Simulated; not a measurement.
Level of theory: DFT PBE, scalar-relativistic, plane waves, PAW. Cutoff 420 eV, Γ-centred meshes of about 0.25 Å⁻¹ or finer for metals and 0.3 Å⁻¹ for insulators (2π included), Gaussian smearing. No spin polarisation.

Temperature and zero-point effects are left out.

Two relaxed structures of Hf₂SiO₄:

A.

```xyz
7
Lattice="5.4935 -1.6890 0.0000 5.4935 1.6890 0.0000 -1.3003 0.0000 5.7824" Properties=species:S:1:pos:R:3 pbc="T T T"
Hf    7.4584    0.0000    4.3306
Hf    2.2283    0.0000    1.4519
Si    0.0000    0.0000    0.0000
O     8.4088    0.0000    2.3820
O     1.2779    0.0000    3.4004
O     5.8387    0.0000    5.6946
O     3.8481    0.0000    0.0878
```

B.

```xyz
14
Lattice="0.0000 4.3339 4.3339 4.3339 0.0000 4.3339 4.3339 4.3339 0.0000" Properties=species:S:1:pos:R:3 pbc="T T T"
Hf    1.0835    3.2504    3.2504
Hf    3.2504    1.0835    3.2504
Hf    3.2504    3.2504    1.0835
Hf    1.0835    1.0835    1.0835
Si    6.5008    6.5008    6.5008
Si    4.3339    4.3339    4.3339
O     5.5509    5.5509    7.4507
O     5.5509    7.4507    5.5509
O     7.4507    5.5509    5.5509
O     7.4507    7.4507    7.4507
O     3.3840    5.2838    5.2838
O     5.2838    3.3840    5.2838
O     5.2838    5.2838    3.3840
O     3.3840    3.3840    3.3840
```

Question: Which form is favoured at zero pressure, and by what margin per atom?

Answer: A is lower, by 35 meV/atom. A has space group C2/m (No. 12), 15.3 Å³/atom and a gap of 0.75 eV on its mesh; B has space group Fd-3m (No. 227), 11.6 Å³/atom and no gap. Counting O atoms around Hf and Si (those within 1.25 times the shortest such distance or 1.15 times the sum of covalent radii, 1.27 where that leaves under three; the shortest distance is added where it exceeds 1.18 times the sum of covalent radii), A has Hf 6, Si 4 from 2.4 Å and B has Hf 6, Si 4. The lower one is the more open, so pressure narrows the difference. In A, around Hf lie 4 O at 2.05–2.17 Å, 2 O at 2.36 Å and 1 Si at 2.66 Å; Si is surrounded by 4 O at 2.36 Å and 2 Hf at 2.66 Å; around O on its first site lie 3 Hf at 2.05–2.17 Å; 1 more site not described. In B, Hf has 6 O at 2.31 Å and 6 Hf at 3.06 Å; around Si lie 4 O at 1.65 Å; O has 1 Si at 1.65 Å and 3 Hf at 2.31 Å. Both come from trial cells of a structure search, whose lowest cell (P-3m1, 20.9 Å³/atom) lies 125 meV/atom below the lower of the two.

Spin–orbit coupling, which can matter for Hf, is left out. Kohn–Sham gaps at this level usually fall short of measured ones. The zero gap of Fd-3m may come from the functional, which often closes small gaps, or the cell may be a true semimetal. Cells relaxed within their symmetry can be saddle points. Some types were kept out of the candidates beforehand, so the set may lack a known form.

Run times: 3 of the runs behind this (PBE cell relaxation; inputs of 7 to 14 atoms) needed 1.8 to 4.8 min of wall time each, on one thread of Intel Xeon at 2.5 GHz (Skylake/Cascade Lake). Launch command: `dft run input.yaml --threads 1 --pin off --max-ram 2560MiB --backend cpu --events-out ev --progress --plain --runs-dir out`. The hosts were shared, so the times are rough. The program was a development build.
